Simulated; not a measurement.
## Structure optimisation: yttrium, fcc

The calculation used DFT, BLYP, plane waves (420 eV) with PAW, scalar-relativistic. The PAW files were generated under PBE, with cores re-solved for the functional.

k-point mesh 11×11×11, Fermi-Dirac smearing 0.1 eV, no spin polarisation. Cell and atoms relax.

Starting structure:

```yaml
crystal:
  lattice:
    - [0.0, 2.5461215815, 2.5461215815]
    - [2.5461215815, 0.0, 2.5461215815]
    - [2.5461215815, 2.5461215815, 0.0]
  atoms:
    - { symbol: "Y", position: [0.0, 0.0, 0.0] }
hamiltonian:
  xc: blyp
  pseudopotentials:
    kind: paw
    paw:
      "Y": "pseudopotentials/Y.paw"
basis:
  ecutwfc: 420
  fft_grid_basis: typed
kpoints:
  mp_grid: { grid: [11, 11, 11], shift: [0, 0, 0] }
magnetization:
  spin_polarized: false
scf:
  occupations: { method: fermi_dirac, width: 0.1 }
relax:
  max_steps: 60
  f_tol: 0.01
  cell: {}
output:
  write_density: true
  write_potential: true
  elf: true
  volumetric_format: npy
```

**Question.** What cell does the relaxation end in?

**Answer.** Fm-3m with a = 5.116 Å; 33.47 Å³ per atom against 33.01 at the start (1.4 %).

**Question.** How much energy does the relaxation gain?

**Answer.** 0.7 meV per atom.

Time and hardware: the BLYP relaxation behind this took 2 s of wall time on 2 threads of Intel Xeon Platinum 8488C (Sapphire Rapids). The host was shared, and the program was a development build.
